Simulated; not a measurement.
Level of theory: DFT PBE, scalar-relativistic, plane waves, PAW. Settings: cutoff 420 eV, Γ-centred meshes spaced at most about 0.3 Å⁻¹, and about 0.25 Å⁻¹ or finer for metals (2π included), Gaussian smearing. No spin polarisation.

All energies are static (0 K, no zero-point motion).

Compare these two cells of ZrC, each relaxed at this level.

1.

```xyz
4
Lattice="3.8907 0.0000 0.0000 -1.9454 3.3695 0.0000 0.0000 0.0000 4.7072" Properties=species:S:1:pos:R:3 pbc="T T T"
Zr    1.9454    1.1232    3.5304
Zr    0.0000    2.2463    1.1768
C     1.9454    1.1232    1.1768
C     0.0000    2.2463    3.5304
```

2.

```xyz
8
Lattice="3.3108 0.0000 0.0000 -1.6554 2.8672 0.0000 0.0000 0.0000 11.3604" Properties=species:S:1:pos:R:3 pbc="T T T"
Zr    1.6554    0.9557   10.0042
Zr    0.0000    1.9115    1.3562
Zr    0.0000    1.9115    4.3240
Zr    1.6554    0.9557    7.0364
C     0.0000    0.0000    0.0000
C     0.0000    0.0000    5.6802
C     1.6554    0.9557    2.8401
C     0.0000    1.9115    8.5203
```

Problem. Which form is favoured at zero pressure, and by what margin per atom?

Solution. Cell 1 is lower, by 28 meV/atom. Cell 1 has space group P6_3/mmc (No. 194), 15.4 Å³/atom and no gap on its mesh; cell 2 has space group P6_3/mmc (No. 194), 13.5 Å³/atom and no gap. Counting C atoms around Zr (those within 1.25 times the shortest such distance or 1.15 times the sum of covalent radii, 1.27 where that leaves under three), cell 1 has Zr 5 and cell 2 has Zr 6. The lower one is the more open, so pressure narrows the difference. Both come from invented guesses. The lowest form computed isn't among them: it has the rock salt type, space group Fm-3m (No. 225), 13.0 Å³/atom, is reached from a measured cell (COD) and lies 264 meV/atom below the best shown.

For metals, differences of a few meV/atom aren't resolved. Cells relaxed within their symmetry can be saddle points. Some candidate types were left out of the draw beforehand, so a known form may be missing.
